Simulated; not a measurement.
# SrMg2Se3 (ordering on rocksalt) by several functionals

All numbers come from an electronic-structure code. (Calculated; non-magnetic; the phase may be known or hypothetical.)

SrMg2Se3, ordered on the rocksalt lattice (I4/mmm) with 6 atoms a cell, relaxed with r2SCAN. The symmetry is I4/mmm (No. 139, tetragonal); conventional cell a = 4.153 Å, c = 16.984 Å, 24.41 Å³ an atom. Mg has 6 Se at 2.62–2.94 Å; Se has 5 Mg at 2.62–2.94 Å and 1 Sr at 2.99 Å; Se has 2 Mg at 2.88 Å and 4 Sr at 2.94 Å; Sr has 6 Se at 2.94–2.99 Å.

```cif
data_structure
_symmetry_space_group_name_H-M 'P 1'
_symmetry_Int_Tables_number 1
_cell_length_a 8.9853
_cell_length_b 8.9853
_cell_length_c 8.9853
_cell_angle_alpha 153.274
_cell_angle_beta 153.274
_cell_angle_gamma 38.155
_cell_volume 146.48
loop_
_atom_site_label
_atom_site_type_symbol
_atom_site_fract_x
_atom_site_fract_y
_atom_site_fract_z
_atom_site_occupancy
Mg1 Mg 0.83048 0.83048 0.00000 1
Se1 Se 0.67603 0.67603 0.00000 1
Mg2 Mg 0.16952 0.16952 0.00000 1
Se2 Se 0.00000 0.00000 0.00000 1
Sr1 Sr 0.50000 0.50000 0.00000 1
Se3 Se 0.32397 0.32397 0.00000 1
```

Relaxed lattice by functional, symmetry kept:
```tsv
functional	k mesh	a (Å)	c (Å)	volume (Å³/atom)
PBE	8×8×8	4.174	17.075	24.78
r2SCAN	8×8×8	4.153	16.984	24.41
```

On this one geometry the levels give:
```
                                    level  k mesh  gap (eV)    kind     edges  least direct gap (eV)
                                      PBE   8×8×8      1.61  direct         Γ                   1.61
                                  PBE+SOC   8×8×8      1.47  direct         Γ                   1.47
                                   r2SCAN   8×8×8      2.37  direct         Γ                   2.37
                                    HSE06   6×6×6      2.49  direct         Γ                   2.49
                                     PBE0   6×6×6      3.13  direct         Γ                   3.13
G0W0@PBE (437 empty bands, 120 eV, 6×6×6)   6×6×6      2.71       –  Γ (mesh)                      –
```
PBE: smearing of 0.02 eV; the others have fixed occupations.
Wave cutoffs: 420 eV, 500 eV (r2SCAN).
The G0W0 gap is PBE's gap over the path plus the quasiparticle shift read on the mesh. G0W0 values are finite-basis, finite-mesh values.

The HSE06 gap is direct at Γ: 2.49 eV. Spin-orbit coupling changes the PBE gap by -0.14 eV, to 1.47 eV.

Set against the finite-basis gap of 2.71 eV from G0W0@PBE (437 empty bands, 120 eV, 6×6×6), the closest functional is HSE06, which differs by -0.22 eV. The others: r2SCAN -0.34, PBE0 +0.42, PBE -1.10 eV. The yardstick's own error is a tenth of an eV or more. r2SCAN covers 86 % of the step from PBE to HSE06. Spin-orbit coupling moves the least or the direct gap by up to 0.14 eV, so it has to be included where a tenth of an eV counts. Among these functionals the gap stays direct.

r2SCAN (ground state on 8×8×8): The electronic dielectric tensor ε∞ is 5.66 along x and y, 5.59 along z. Born charges, averaged over directions: Mg +2.54, Se -2.50 to -2.39, Sr +2.31 e. The program notes that the ground state's band table doesn't vouch for all the bands that the response reads.

Only the levels marked +SOC include spin-orbit coupling.
